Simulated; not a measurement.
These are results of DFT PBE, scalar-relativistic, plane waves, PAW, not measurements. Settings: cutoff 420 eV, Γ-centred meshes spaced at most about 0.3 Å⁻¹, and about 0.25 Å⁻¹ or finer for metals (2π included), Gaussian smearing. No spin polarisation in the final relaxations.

All energies are static (0 K, no zero-point motion).

Compare these two cells of Be3Se2O, each relaxed at this level.

A.

Space group P6/mmm (No. 191). a = 4.158 Å, b = 4.158 Å, c = 6.820 Å, α = 90.00°, β = 90.00°, γ = 120.00°
| atom | site | symmetry | x | y | z |
| --- | --- | --- | --- | --- | --- |
| Be | 3g | mmm | 0.5000 | 0.0000 | 0.5000 |
| Se | 2e | 6mm | 0.0000 | 0.0000 | 0.2819 |
| O | 1a | 6/mmm | 0.0000 | 0.0000 | 0.0000 |

B.

Space group P-3m1 (No. 164). a = 3.544 Å, b = 3.544 Å, c = 6.817 Å, α = 90.00°, β = 90.00°, γ = 120.00°
| atom | site | symmetry | x | y | z |
| --- | --- | --- | --- | --- | --- |
| Be | 1b | -3m. | 0.0000 | 0.0000 | 0.5000 |
| Be | 2d | 3m. | 0.6667 | 0.3333 | 0.6202 |
| Se | 2d | 3m. | 0.6667 | 0.3333 | 0.2264 |
| O | 1a | -3m. | 0.0000 | 0.0000 | 0.0000 |

Question: Which would you expect to be lower, and how large is the difference?

Answer: A is lower, by 124 meV/atom. A has space group P6/mmm (No. 191), 17.0 Å³/atom and no gap on its mesh; B has space group P-3m1 (No. 164), 12.4 Å³/atom and a gap of 0.21 eV. Counting O or Se atoms around Be (for each partner element, those within 1.25 times its shortest distance or 1.15 times the sum of covalent radii, where it is the nearest in units of that sum or under 1.3; a plus sign parts groups by distance over the sum of covalent radii; the shortest distance is added where it exceeds 1.18 times the sum of covalent radii; a slash parts the counts of unlike sites), A has Be 4 from 2.6 Å and B has Be 3+1/6 from 2.8 Å. Even the lower one lies +0.10 eV/atom against the reference forms of the elements (uncorrected), a margin that errors in the energy of the gaseous reference can exceed. In A, Be is surrounded by 4 Be at 2.08 Å and 4 Se at 2.56 Å; around Se lie 1 O at 1.92 Å and 6 Be at 2.56 Å; around O lie 2 Se at 1.92 Å. In B, around Be on a site of symmetry -3m lie 6 Be at 2.20 Å and 6 Se at 2.77 Å; Se has 3 Be at 2.30 Å, 3 O at 2.56 Å and 4 Be at 2.68–2.77 Å; O is surrounded by 6 Se at 2.56 Å; 1 more site not described. Both come from invented guesses. A third cell relaxed alike, in P6_3/mmc, lies 0.91 eV/atom below the lower of the two.

No dispersion correction is applied, so the spacing and binding between layers, chains or molecules are poorly described (P-3m1), and this can change margins and order among such cells. Kohn–Sham gaps at this level usually fall short of measured ones. The zero gap of P6/mmm may come from the functional, which often closes small gaps. A magnetic state wasn't ruled out in cells without spin, among them P-3m1. Cells relaxed within their symmetry can be saddle points.

Cost: 3 of the runs behind this (PBE cell relaxation; inputs of 6 to 12 atoms) needed 61 s to 5.6 min of wall time each, on one thread of Intel Xeon at 2.7 GHz. Launch command: `dft run input.yaml --threads 1 --pin off --max-ram 2560MiB --backend cpu --events-out ev --progress --plain --runs-dir out`. The hosts were shared with other jobs. The program was a development build.
